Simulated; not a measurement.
## rocksalt-structured GdTe

Method: PBE+U (U_eff = 6 eV on Gd 4f), scalar-relativistic; collinear spin; PAW, 420 eV, Γ-centred 6×6×6 mesh, 0.05 eV Gaussian smearing. The datasets are the program's generated set soft_2.

```xyz
2
Lattice="0.0000 3.1173 3.1173 3.1173 0.0000 3.1173 3.1173 3.1173 0.0000" Properties=species:S:1:pos:R:3 pbc="T T T"
Gd    3.1173    3.1173    3.1173
Te    0.0000    0.0000    0.0000
```

The cell was built from a prototype; rock salt is the usual structure of such lanthanide and actinide compounds.

Starting moments: Gd 7.9 μB on each such atom, all parallel.

The open shells were started in several ways at this geometry:
- carried from the relaxation
- from atoms, symmetry kept, no search for lower states
- from atoms, default search
- from atoms, wider search

(1) Do they end in different states?

Answer:

(1) No. All 4 end within 0.5 meV/atom, with a gap of zero (metallic), spin moments Gd 7.16 μB and occupations Gd1 up: 1.00 1.00 1.00 1.00 1.00 1.00 1.00; Gd1 down: 0.00 0.00 0.00 0.00 0.01 0.01 0.01.

For elements this heavy, spin–orbit coupling would shift levels and gaps; it isn't included here. Site moments are of spin, integrated over atomic spheres. The k-mesh is coarse, so small energy differences aren't converged.

Time and hardware: 5 of the runs behind this (inputs of 2 to 4 atoms) needed 2.8 to 96 s of wall time each (median 4 s), on 2 threads of Arm Neoverse V1. Launch command: `dft run input.yaml --threads 2 --pin off --max-ram 2662MiB --backend cpu --events-out ev --progress --plain --runs-dir out`. The hosts were shared, so the times are rough. The program was a development build.
